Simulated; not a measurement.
The cell below belongs to a search over invented structures; it isn't taken from experiment.

Input and command of a plane-wave DFT calculation:

```yaml
crystal:
  lattice:
    - [-2.7483544746, 4.7602895872, 0.0]
    - [0.0, 0.0, 6.8400560048]
    - [8.2450634237, 4.7602895872, 0.0]
  atoms:
    - { symbol: Sm, position: [0.5, 0.75, 0.1666666667] }
    - { symbol: Sm, position: [0.0, 0.75, 0.6666666667] }
    - { symbol: Sm, position: [0.0, 0.25, 0.3333333333] }
    - { symbol: Sm, position: [0.5, 0.25, 0.8333333333] }
    - { symbol: Sm, position: [1.0, 0.0, 0.0] }
    - { symbol: Sm, position: [0.5, 1.0, 0.5] }
    - { symbol: Sm, position: [1.0, 0.5, 0.0] }
    - { symbol: Sm, position: [0.5, 0.5, 0.5] }
    - { symbol: In, position: [0.5, 0.25, 0.1666666667] }
    - { symbol: In, position: [0.0, 0.25, 0.6666666667] }
    - { symbol: In, position: [0.0, 0.75, 0.3333333333] }
    - { symbol: In, position: [0.5, 0.75, 0.8333333333] }
basis:
  ecutwfc: 690
kpoints:
  mp_grid: { grid: [4, 4, 2] }
hamiltonian:
  xc: pbe
  pseudopotentials:
    kind: paw
    paw: { Sm: "pseudopotentials/pbe/nc/lanthanide_3plus/Sm.nc.paw" }
scf:
  occupations: { method: gaussian, width: 0.2 }
  lower_state_search: "off"
output:
  forces: true
  stress: true
  eigenvalues: true
```

```bash
dft run input.yaml --threads 1 --pin off --max-ram 2816MiB --backend cpu --events-out ev --progress --plain --runs-dir out
```

Processor: Arm Neoverse V1, 1 thread, on a host shared with other jobs.

Problem. Estimate time, memory and problem size.

Solution. About 79 s, peak memory 1.2 GiB. It solves 84 bands at 18 k points (after reduction by symmetry) with about 14735 plane waves, in 9 SCF iterations.

With its 4f electrons in the core of a norm-conserving potential, the lanthanide is trivalent by construction, without f bands, f moments or other valences.
